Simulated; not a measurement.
## Relaxing calcium (simple cubic)

The calculation used DFT, BLYP, plane waves (420 eV) with PAW, scalar-relativistic. The PAW files were generated under PBE, with cores re-solved for the functional.

k-point mesh 9×9×9, Fermi-Dirac smearing 0.1 eV, no spin polarisation. Cell and atoms relax.

Starting structure:

```
Ca
1.0
     3.61195    0.00000    0.00000
     0.00000    3.61195    0.00000
     0.00000    0.00000    3.61195
Ca
1
Cartesian
  0.0000 0.0000 0.0000
```

Problem. What cell does the relaxation end in?

Solution. Pm-3m with a = 3.571 Å; 45.55 Å³ per atom against 47.12 at the start (-3.3 %).

Problem. How much energy does the relaxation gain?

Solution. 1.2 meV per atom.

Timing: the BLYP relaxation behind this took 0.94 s of wall time on 2 threads of Intel Xeon 6975P-C (Granite Rapids). The host was shared with other jobs. The program was a development build.
